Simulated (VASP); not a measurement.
# Si63C64 (a cell with a defect) in VASP: relaxation of the atoms with PBE

Aim: the relaxation of the atoms of Si63C64 (a cell with a defect) with PBE.

Everything below comes from runs of VASP 6.6.1. Logs are shortened: lines on timing, memory, paths and dates and some standing lists are left out, and cuts for length are marked.

### Step 1. The structure

The cell holds a defect, 127 atoms: a = 12.376 Å, b = 12.376 Å, c = 10.130 Å, α = 90.00°, β = 90.00°, γ = 120.00°.

The cell was built by a generator and needn't be a form met in nature.

### Step 2. Relaxation of the atoms, PBE, collinear spin, ferromagnetic start

The input, INCAR:

```
SYSTEM = Si63C64
  PREC = Accurate
  ENCUT = 420
  EDIFF = 1E-5
  ISMEAR = 0
  SIGMA = 0.01
  LREAL = Auto
  LASPH = .TRUE.
  NELM = 100
  ALGO = Normal
  ISIF = 2
  LWAVE = .FALSE.
  LCHARG = .FALSE.
  ISPIN = 2
  MAGMOM = 0 0 0 0 0 0 0 0 0 0 0 0 0 0 0 0 0 0 0 0 0 0 0 0 0 0 0 0 0 0 0 0 0 0 0 0 0 0 0 0 0 0 0 0 0 0 0 0 0 0 0 0 0 0 0 0 0 0 0 0 0 0 0 0.75 0.75 0 0 0.75 0 0 0 0 0 0 0 0 0 0 0 0 0 0 0 0.75 0 0 0 0 0 0 0 0 0 0 0 0 0 0 0 0 0 0 0 0 0 0 0 0 0 0 0 0 0 0 0 0 0 0 0 0 0 0 0 0 0 0 0
  LORBIT = 11
  NUPDOWN = 3
  GGA = PE
  IBRION = 2
  NSW = 40
  EDIFFG = -0.01
  NELECT = 509
  ISYM = 0
  NCORE = 4
```

The input, KPOINTS:

```
Automatic mesh
0
G
  1 1 1
  0 0 0
```

The input, POSCAR:

```
Si63C64
1.0
   12.3760000000      0.0000000000      0.0000000000
   -6.1880000000     10.7179303972      0.0000000000
    0.0000000000      0.0000000000     10.1300000000
Si C
63 64
Direct
    0.0000000000      0.0000000000      0.0000000000
    0.0000000000      0.0000000000      0.5000000000
    0.1666666667      0.0833333333      0.7500000000
    0.0000000000      0.2500000000      0.0000000000
    0.0833333333      0.4166666667      0.2500000000
    0.0000000000      0.2500000000      0.5000000000
[... 119 lines left out ...]
    0.7500000000      0.7500000000      0.6875000000
    0.9166666667      0.8333333333      0.9375000000
```

Potentials or basis: VASP PAW PBE potentials, release 64 (Si, C).

Launch:

```
$ cat potpaw_PBE.64/Si/POTCAR potpaw_PBE.64/C/POTCAR > POTCAR
$ mpirun -np 8 vasp_gam > vasp.out
```

OUTCAR:

```text
SYSTEM = Si63C64
   PREC = Accurate
   ENCUT = 420
   EDIFF = 1E-5
   ISMEAR = 0
   LREAL = Auto
   LASPH = .TRUE.
   NELM = 100
   ISIF = 2
   ISPIN = 2
   LORBIT = 11
   NUPDOWN = 3
   GGA = PE
   IBRION = 2
   NSW = 40
   EDIFFG = -0.01
   NELECT = 509
   ISYM = 0

 ion  position               nearest neighbor table
   1  0.000  0.000  0.000- 115 1.90 127 1.90  67 1.90  64 1.90   4 3.09  12 3.09  20 3.09  60 3.09
                            48 3.09  16 3.09  51 3.10  13 3.10  63 3.10  61 3.10   3 3.10
   2  0.000  0.000  0.500-  77 1.90  65 1.90 125 1.90  66 1.90   6 3.09  14 3.09  22 3.09  62 3.09
                            50 3.09  18 3.09  51 3.10  13 3.10  63 3.10   3 3.10  61 3.10
   3  0.167  0.083  0.750-  82 1.90  86 1.90  66 1.90  67 1.90   7 3.09  15 3.09  23 3.09  63 3.09
                            51 3.09  19 3.09  16 3.10  18 3.10  22 3.10  20 3.10   1 3.10   2 3.10
   4  0.000  0.250  0.000- 119 1.90 115 1.90  71 1.90  68 1.90   1 3.09   8 3.09  24 3.09  48 3.09
                            20 3.09  52 3.09  55 3.10   5 3.10  51 3.10  49 3.10   7 3.10
   5  0.083  0.417  0.250-  72 1.90  68 1.90  88 1.90  69 1.90  25 3.09  49 3.09   9 3.09  21 3.09
                            53 3.09   8 3.10  10 3.10   6 3.10   4 3.10  24 3.10  26 3.10
   6  0.000  0.250  0.500-  65 1.90  69 1.90 113 1.90  70 1.90   2 3.09  10 3.09  26 3.09  50 3.09
                            22 3.09  54 3.09  55 3.10   5 3.10  51 3.10   7 3.10  49 3.10
   7  0.167  0.333  0.750-  86 1.90  90 1.90  70 1.90  71 1.90   3 3.09  11 3.09  27 3.09  51 3.09
                            23 3.09  55 3.09  20 3.10  22 3.10  26 3.10  24 3.10   6 3.10   4 3.10
   8  0.000  0.500  0.000- 123 1.90 119 1.90  75 1.90  72 1.90   4 3.09  12 3.09  28 3.09  52 3.09
                            24 3.09  56 3.09   5 3.10  59 3.10   9 3.10  55 3.10  53 3.10  11 3.10
   9  0.083  0.667  0.250-  76 1.90  72 1.90  92 1.90  73 1.90   5 3.09  13 3.09  29 3.09  53 3.09
[... 171 lines left out ...]
 126  0.750  0.750  0.688-  47 1.90  43 1.90  63 1.90  62 1.90
 127  0.917  0.833  0.938-  12 1.90   1 1.90  60 1.90  63 1.90

IMPORTANT INFORMATION: All symmetrisations will be switched off!
NOSYMM: (Re-)initialisation of all symmetry stuff for point group C_1.

----------------------------------------------------------------------------------------

                                     Primitive cell

  volume of cell :    1343.6949

  direct lattice vectors                    reciprocal lattice vectors
    12.376000000  0.000000000  0.000000000     0.080801551  0.046650797  0.000000000
    -6.188000000 10.717930397  0.000000000     0.000000000  0.093301595  0.000000000
     0.000000000  0.000000000 10.130000000     0.000000000  0.000000000  0.098716683

  length of vectors
    12.376000000 12.376000000 10.130000000     0.093301595  0.093301595  0.098716683

  position of ions in fractional coordinates (direct lattice)
     0.000000000  0.000000000  0.000000000
     0.000000000  0.000000000  0.500000000
     0.166666667  0.083333333  0.750000000
     0.000000000  0.250000000  0.000000000
     0.083333333  0.416666667  0.250000000
     0.000000000  0.250000000  0.500000000
[... 119 lines left out ...]
     0.750000000  0.750000000  0.687500000
     0.916666667  0.833333333  0.937500000

  ion indices of the primitive-cell ions
   primitive index   ion index
                 1           1
                 2           2
                 3           3
                 4           4
                 5           5
                 6           6
[... 70 lines left out ...]
                77          77
                78          78
   k-points           NKPTS =      1   k-points in BZ     NKDIM =      1   number of bands    NBANDS=    320
   number of dos      NEDOS =    301   number of ions     NIONS =    127
   total plane-waves  NPLWV = 493920
   dimension x,y,z NGX =    84 NGY =   84 NGZ =   70
   dimension x,y,z NGXF=   168 NGYF=  168 NGZF=  140
   ions per type =              63  64
   NGX,Y,Z   is equivalent  to a cutoff of  11.28, 11.28, 11.49 a.u.
   NGXF,Y,Z  is equivalent  to a cutoff of  22.57, 22.57, 22.98 a.u.
 SYSTEM =  Si63C64
   PREC   = accura    normal or accurate (medium, high low for compatibility)
   ISTART =      0    job   : 0-new  1-cont  2-samecut
   ICHARG =      2    charge: 1-file 2-atom 10-const
   ISPIN  =      2    spin polarized calculation?
   LNONCOLLINEAR =      F non collinear calculations
   LSORBIT =      F    spin-orbit coupling
   LASPH  =      T    aspherical Exc in radial PAW
   ENCUT  =  420.0 eV  30.87 Ry    5.56 a.u.  20.68 20.68 16.93*2*pi/ulx,y,z
   NELM   =    100;   NELMIN=  2; NELMDL= -5     # of ELM steps
   EDIFF  = 0.1E-04   stopping-criterion for ELM
   LREAL  =      T    real-space projection
   EDIFFG = -.1E-01   stopping-criterion for IOM
   NSW    =     40    number of steps for IOM
   IBRION =      2    ionic relax: 0-MD 1-quasi-New 2-CG
   NFREE  =      1    steps in history (QN), initial steepest desc. (CG)
   ISIF   =      2    stress and relaxation
   ISYM   =      0    0-nonsym 1-usesym 2-fastsym
   POTIM  = 0.5000    time-step for ionic-motion
   TEBEG  =    0.0;   TEEND  =   0.0 temperature during run
   PSTRESS=    0.0 pullay stress
   NELECT =     509.0000    total number of electrons
   NUPDOWN=       3.0000    fix difference up-down
   EMIN   =  10.00;   EMAX   =-10.00  energy-range for DOS
   EFERMI =   0.00;   METHOD = LEGACY
   ISMEAR =     0;   SIGMA  =   0.01  broadening in eV -4-tet -1-fermi 0-gaus
   EFERMI_NEDOS =   21; number of points for ismear=-14 and -15
   IALGO  =     38    algorithm
   IMIX   =      4    mixing-type and parameters
     AMIX     =   0.40;   BMIX     =  1.00
     AMIX_MAG =   1.60;   BMIX_MAG =  1.00
  volume/ion in A,a.u.               =      10.58        71.40
  Fermi-wavevector in a.u.,A,eV,Ry     =   1.184533  2.238443 19.090588  1.403119
  Thomas-Fermi vector in A             =   2.320745
   LORBIT       =     11    0 simple, 1 ext, 2 COOP (PROOUT), +10 PAW based schemes
   GGA     = PE    functional components
   LHFCALC =     F    Hartree Fock is set to
   AEXX    =    0.0000 exact exchange contribution
   IVDW    =     0    specifies the selected vdW correction
   LEPSILON=     F    determine dielectric tensor
   LRPA    =     F    only Hartree local field effects (RPA)
 conjugate gradient relaxation of ions
 spin polarized calculation
 Gauss-broadening in eV      SIGMA  =   0.01
  energy-cutoff  :      420.00
  volume of cell :     1343.69
 maximum number of plane-waves:     13172
 NGX is ok and might be reduce to    84
   NGX = 41   NGY = 41   NGZ = 33

--------------------------------------- Ionic step        1  -------------------------------------------

 number of electron     508.9999999 magnetization       2.9999999

 Free energy of the ion-electron system (eV)
  ---------------------------------------------------
  ext. energy  EPLUGINS =         0.00000000
  ---------------------------------------------------
  free energy    TOTEN  =      -937.91681893 eV

  energy without entropy =     -937.91681893  energy(sigma->0) =     -937.91681893

------------------------ aborting loop because EDIFF is reached ----------------------------------------

  FORCE on cell =-STRESS in cart. coord.  units (eV):
  Direction    XX          YY          ZZ          XY          YZ          ZX
  --------------------------------------------------------------------------------------
  -------------------------------------------------------------------------------------
  Total        8.3022250      8.3020414     -0.8793286     -0.0000827      0.0000067      0.0000414
  in kB        9.8992981      9.8990793     -1.0484823     -0.0000986      0.0000080      0.0000494
  external PRESSURE =       6.2499650 kB  Pullay stress =       0.0000000 kB
[... 464 lines left out ...]
  FREE ENERGIE OF THE ION-ELECTRON SYSTEM (eV)
  ---------------------------------------------------
  free  energy   TOTEN  =      -938.4900454570 eV

  energy  without entropy=     -938.4900454570  energy(sigma->0) =     -938.49004546

[... ionic steps 4 to 17 ...]

--------------------------------------- Ionic step       18  -------------------------------------------

 number of electron     509.0000011 magnetization       2.9999999

------------------------ aborting loop because EDIFF is reached ----------------------------------------
[... 317 lines left out ...]
--------------------------------------- Ionic step       20  -------------------------------------------

 number of electron     509.0000011 magnetization       2.9999999

 Free energy of the ion-electron system (eV)
  ---------------------------------------------------
  ext. energy  EPLUGINS =         0.00000000
  ---------------------------------------------------
  free energy    TOTEN  =      -938.73562787 eV

  energy without entropy =     -938.73562787  energy(sigma->0) =     -938.73562787

 E-fermi :   7.8815     XC(G=0): -11.2336

 val. band max:        8.4074039894   @ k =   0.0000   0.0000   0.0000
 cond. band min:       9.1658738589   @ k =   0.0000   0.0000   0.0000
 fundamental gap:      0.7584698695
 Fermi energy:         8.4578689420

 spin component 1

 k-point     1 :       0.0000    0.0000    0.0000
  band No.  band energies     occupation
      1      -7.5096      1.00000
      2      -6.5159      1.00000
      3      -6.5002      1.00000
      4      -6.5002      1.00000
      5      -6.4475      1.00000
      6      -6.4475      1.00000
[... 258 lines left out ...]
    265      11.4855      0.00000
    266      11.5433      0.00000
 Fermi energy:         7.8815374486

 spin component 2

 k-point     1 :       0.0000    0.0000    0.0000
  band No.  band energies     occupation
      1      -7.4941      1.00000
      2      -6.5128      1.00000
      3      -6.4921      1.00000
      4      -6.4921      1.00000
      5      -6.4207      1.00000
      6      -6.4207      1.00000
[... 258 lines left out ...]
    265      11.4919      0.00000
    266      11.5586      0.00000
 [bands above 266 left out]

------------------------ aborting loop because EDIFF is reached ----------------------------------------

  FORCE on cell =-STRESS in cart. coord.  units (eV):
  Direction    XX          YY          ZZ          XY          YZ          ZX
  --------------------------------------------------------------------------------------
  -------------------------------------------------------------------------------------
  Total       14.5086691     14.5086560      2.3041600     -0.0000203     -0.0000145     -0.0000059
  in kB       17.2996565     17.2996408      2.7474041     -0.0000242     -0.0000173     -0.0000070
  external PRESSURE =      12.4489005 kB  Pullay stress =       0.0000000 kB
[... 142 lines left out ...]
  FREE ENERGIE OF THE ION-ELECTRON SYSTEM (eV)
  ---------------------------------------------------
  free  energy   TOTEN  =      -938.7356278696 eV

  energy  without entropy=     -938.7356278696  energy(sigma->0) =     -938.73562787

 reached required accuracy - stopping structural energy minimisation

 total charge

# of ion       s       p       d       tot
------------------------------------------
    1        0.703   0.972   0.000   1.674
    2        0.703   0.973   0.000   1.675
    3        0.704   0.963   0.000   1.667
    4        0.703   0.972   0.000   1.674
    5        0.706   0.971   0.000   1.677
    6        0.703   0.973   0.000   1.675
[... 119 lines left out ...]
  126        0.833   1.711   0.000   2.543
  127        0.837   1.702   0.000   2.539
--------------------------------------------------
tot         97.848 169.829   0.000 267.677

 magnetization (x)

# of ion       s       p       d       tot
------------------------------------------
    1       -0.002  -0.004   0.000  -0.006
    2       -0.002  -0.004   0.000  -0.006
    3       -0.000  -0.001   0.000  -0.001
    4       -0.002  -0.004   0.000  -0.006
    5       -0.002  -0.004   0.000  -0.006
    6       -0.002  -0.004   0.000  -0.006
[... 119 lines left out ...]
  126        0.000   0.001   0.000   0.001
  127        0.002   0.022   0.000   0.024
--------------------------------------------------
tot          0.098   1.420   0.000   1.518
```

It took 12 min on 8 MPI ranks of Intel Xeon 6975P-C (Granite Rapids), shared host; peak memory 0.34 GiB.

What came out:

- Free energy: -938.7356 eV
- Energy gained by relaxing: 6.4 meV/atom
- Ionic steps: 20
- Largest force after relaxing: 0.006 eV/Å
- Net moment: 3.00 μB per cell
- Site moments: Si -0.01, -0.00, +0.00, +0.01; C +0.30, +0.32, +0.02, +0.00, +0.03, -0.00 μB
- Valence electrons inside the program's atomic spheres: Si 1.67, 1.68; C 2.49, 2.54, 2.55

Forces on the atoms (eV/Å):
```
Si   0.000  0.000  0.002
Si   0.000  0.000  0.001
Si  -0.001  0.000  0.001
Si   0.000  0.000  0.002
Si   0.000  0.000  0.000
Si   0.000  0.000  0.001
Si   0.000 -0.001  0.001
Si   0.000  0.001 -0.001
Si   0.000  0.000  0.000
Si   0.000 -0.001  0.000
Si   0.001 -0.001  0.000
Si   0.001  0.000 -0.001
Si   0.000  0.000  0.000
Si   0.000  0.001  0.000
Si   0.000  0.001  0.000
Si  -0.001  0.001 -0.001
Si   0.000  0.000  0.000
Si   0.000  0.000  0.000
Si  -0.001  0.000  0.000
Si   0.000  0.000  0.002
Si   0.000  0.000  0.000
Si   0.000  0.000  0.001
Si   0.000  0.000 -0.001
Si   0.000 -0.002 -0.001
Si   0.000  0.000 -0.001
Si   0.000  0.000  0.000
Si  -0.001 -0.001  0.000
Si   0.000  0.000  0.000
Si   0.000  0.000 -0.001
Si  -0.001  0.000  0.000
Si   0.000  0.000 -0.002
Si   0.000  0.000  0.000
Si   0.000  0.000  0.000
Si   0.000  0.001  0.000
Si   0.001  0.000  0.000
Si   0.000  0.000 -0.001
Si   0.001  0.000 -0.002
Si  -0.001  0.000  0.000
Si   0.000 -0.001 -0.001
Si   0.000  0.001 -0.001
Si   0.000  0.000  0.000
Si   0.000 -0.001  0.000
Si   0.000  0.000 -0.001
Si   0.000  0.000  0.000
Si   0.000  0.000 -0.001
Si   0.001  0.000  0.000
Si   0.000  0.001  0.000
Si   0.001  0.001 -0.001
Si   0.000  0.000  0.000
Si   0.000  0.000  0.000
Si   0.001  0.000  0.001
Si   0.000  0.000 -0.001
Si  -0.001  0.000 -0.002
Si   0.001  0.000  0.000
Si   0.000  0.000 -0.001
Si   0.000  0.000  0.000
Si   0.000 -0.001 -0.002
Si   0.000  0.000 -0.001
Si   0.000  0.000 -0.001
Si  -0.001  0.000 -0.001
Si   0.000  0.000  0.000
Si   0.000  0.001  0.000
Si   0.000  0.000 -0.001
C    0.000  0.002  0.000
C    0.000  0.000  0.006
C    0.000  0.000  0.000
C   -0.001  0.001  0.000
C    0.002 -0.001  0.000
C    0.001  0.000  0.001
C    0.000  0.000  0.000
C    0.000 -0.002  0.000
C    0.000  0.000  0.000
C    0.001  0.000 -0.001
C   -0.001  0.000  0.001
C    0.002  0.000 -0.001
C    0.000  0.000  0.000
C    0.000  0.000  0.001
C    0.000 -0.001  0.001
C    0.001  0.001 -0.001
C    0.001  0.000 -0.001
C    0.000  0.000  0.001
C    0.000  0.000  0.001
C   -0.001 -0.002 -0.001
C   -0.002 -0.001  0.000
C   -0.001  0.000  0.001
C    0.000  0.000  0.000
C   -0.001 -0.001  0.000
C    0.000  0.001 -0.001
C    0.000  0.001  0.001
C    0.000  0.000  0.001
C   -0.002  0.000 -0.001
C    0.000  0.000  0.001
C    0.001  0.000  0.001
C    0.000  0.000  0.001
C    0.000  0.000 -0.001
C    0.000  0.000  0.001
C    0.000 -0.001 -0.001
C    0.000  0.000  0.001
C    0.001 -0.002 -0.001
C    0.000  0.000  0.000
C    0.000  0.000 -0.002
C    0.001  0.000  0.001
C    0.000 -0.001  0.000
C    0.000  0.000  0.000
C   -0.001  0.000 -0.001
C    0.001  0.000  0.001
C   -0.001  0.000  0.000
C    0.000  0.000  0.001
C   -0.001  0.000  0.001
C    0.000  0.000  0.001
C   -0.001  0.001 -0.001
C   -0.001  0.000 -0.001
C    0.000  0.000  0.001
C    0.000  0.000  0.001
C    0.001  0.001  0.000
C    0.000  0.000  0.000
C    0.000  0.000 -0.002
C   -0.001  0.000  0.001
C    0.001 -0.001  0.000
C    0.000  0.000  0.000
C    0.000  0.000 -0.002
C    0.000  0.000 -0.001
C    0.001  0.000  0.000
C    0.000  0.000  0.000
C    0.000  0.000  0.001
C    0.000 -0.001  0.001
C    0.000  0.002  0.000
```

Step by step:
| step | energy change (eV) | largest force (eV/Å) | pressure (GPa) |
| --- | --- | --- | --- |
| 1 | 0.0000 | 1.9657 | 0.62 |
| 2 | -0.3751 | 1.1167 | 1.04 |
| 3 | -0.5732 | 0.8587 | 0.83 |
| 4 | -0.7268 | 0.3916 | 1.01 |
| 5 | -0.7288 | 0.3364 | 1.03 |
| 6 | -0.7916 | 0.1555 | 1.15 |
| 7 | -0.7918 | 0.1609 | 1.15 |
| 8 | -0.8102 | 0.1128 | 1.21 |
| 9 | -0.8102 | 0.1140 | 1.21 |
| 10 | -0.8168 | 0.0458 | 1.23 |
| 11 | -0.8168 | 0.0458 | 1.23 |
| 12 | -0.8182 | 0.0245 | 1.24 |
| 13 | -0.8182 | 0.0230 | 1.24 |
| 14 | -0.8186 | 0.0175 | 1.24 |
| 15 | -0.8186 | 0.0165 | 1.24 |
| 16 | -0.8187 | 0.0108 | 1.24 |
| 17 | -0.8187 | 0.0108 | 1.24 |
| 18 | -0.8188 | 0.0104 | 1.24 |
| 19 | -0.8188 | 0.0102 | 1.24 |
| 20 | -0.8188 | 0.0059 | 1.24 |

Caveat: the cell carries a net charge on a neutralising background, which shifts energy and pressure; the cell is charged against a uniform background, so pressure and absolute levels hang on convention; the cutoff is under 1.25 times the usual one of these potentials, so pressure, stress and relaxed cells hold a basis-set (Pulay) error; the total moment is fixed, so each spin has its own Fermi level.
